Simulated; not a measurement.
# Calculated ²³Na NMR of the central transition for NaH2N

Cell: a COD entry, ions relaxed with PBE at fixed cell.

```cif
data_NaH2N
_symmetry_space_group_name_H-M 'Fddd:1'
_symmetry_Int_Tables_number 70
_cell_length_a 8.0610
_cell_length_b 8.9490
_cell_length_c 10.4560
_cell_angle_alpha 90.000
_cell_angle_beta 90.000
_cell_angle_gamma 90.000
loop_
_atom_site_label
_atom_site_type_symbol
_atom_site_symmetry_multiplicity
_atom_site_Wyckoff_symbol
_atom_site_fract_x
_atom_site_fract_y
_atom_site_fract_z
Na Na 16 g 0.5000 0.5000 0.8562
H H 32 h 0.3190 0.4596 0.5679
N N 16 e 0.2379 0.5000 0.5000
```

One atom of each set is listed; the run and its k-mesh use a cell of 16 atoms with edges of 6.88, 6.60, 6.02 Å.

All values are calculated (DFT, PBE, plane waves and PAW (field gradients read without the response of the frozen cores, which leaves them typically 4 to 6 % off), scalar-relativistic, 420 eV cutoff, Γ-centred 6×6×6 k-points, Fermi–Dirac smearing 0.02 eV), not measured.

²³Na has I = 3/2 and Q = 104.0 mb (Pyykkö 2018); at 18.8 T its Larmor frequency is ν₀ = 211.9 MHz. Only the quadrupole interaction is simulated: positions count from each site's isotropic chemical shift, and J coupling is left out, as are shift anisotropy and dipolar coupling, which fast spinning averages.

(1) Simulate the second-order pattern (fast magic-angle spinning, Gaussian broadening 0.04 kHz) of site Na (4 N at 2.44–2.50 Å).

Answers

(1) The calculation gives C_Q = -2.47 MHz and η = 0.47, so ν_Q = 1.23 MHz and the centre of gravity lies at -3.64 ppm (-0.772 kHz).

```json
{"offset (kHz)": "-1.961", "height": "0"}
{"offset (kHz)": "-1.910", "height": "0"}
{"offset (kHz)": "-1.858", "height": "5"}
{"offset (kHz)": "-1.807", "height": "8"}
{"offset (kHz)": "-1.755", "height": "8"}
{"offset (kHz)": "-1.704", "height": "9"}
{"offset (kHz)": "-1.653", "height": "9"}
{"offset (kHz)": "-1.601", "height": "9"}
{"offset (kHz)": "-1.550", "height": "9"}
{"offset (kHz)": "-1.498", "height": "10"}
{"offset (kHz)": "-1.447", "height": "21"}
{"offset (kHz)": "-1.395", "height": "30"}
{"offset (kHz)": "-1.344", "height": "32"}
{"offset (kHz)": "-1.292", "height": "34"}
{"offset (kHz)": "-1.241", "height": "37"}
{"offset (kHz)": "-1.190", "height": "40"}
{"offset (kHz)": "-1.138", "height": "45"}
{"offset (kHz)": "-1.087", "height": "54"}
{"offset (kHz)": "-1.035", "height": "99"}
{"offset (kHz)": "-0.984", "height": "96"}
{"offset (kHz)": "-0.932", "height": "76"}
{"offset (kHz)": "-0.881", "height": "70"}
{"offset (kHz)": "-0.829", "height": "67"}
{"offset (kHz)": "-0.778", "height": "67"}
{"offset (kHz)": "-0.726", "height": "68"}
{"offset (kHz)": "-0.675", "height": "71"}
{"offset (kHz)": "-0.624", "height": "79"}
{"offset (kHz)": "-0.572", "height": "100"}
{"offset (kHz)": "-0.521", "height": "88"}
{"offset (kHz)": "-0.469", "height": "70"}
{"offset (kHz)": "-0.418", "height": "62"}
{"offset (kHz)": "-0.366", "height": "57"}
{"offset (kHz)": "-0.315", "height": "53"}
{"offset (kHz)": "-0.263", "height": "49"}
{"offset (kHz)": "-0.212", "height": "46"}
{"offset (kHz)": "-0.161", "height": "44"}
{"offset (kHz)": "-0.109", "height": "40"}
{"offset (kHz)": "-0.058", "height": "12"}
{"offset (kHz)": "-0.006", "height": "0"}
{"offset (kHz)": "0.045", "height": "0"}
```

The entry's hydrogen positions were far off; the other atoms hardly move on relaxation.

Cost: the run behind this (16 atoms in its input) took 22 s on one thread of Arm Neoverse V2. Command: `dft run input.yaml --threads 1 --pin off --max-ram 2560MiB --backend cpu --events-out ev --progress --plain --runs-dir out`. The host was shared, and the program was a development build.
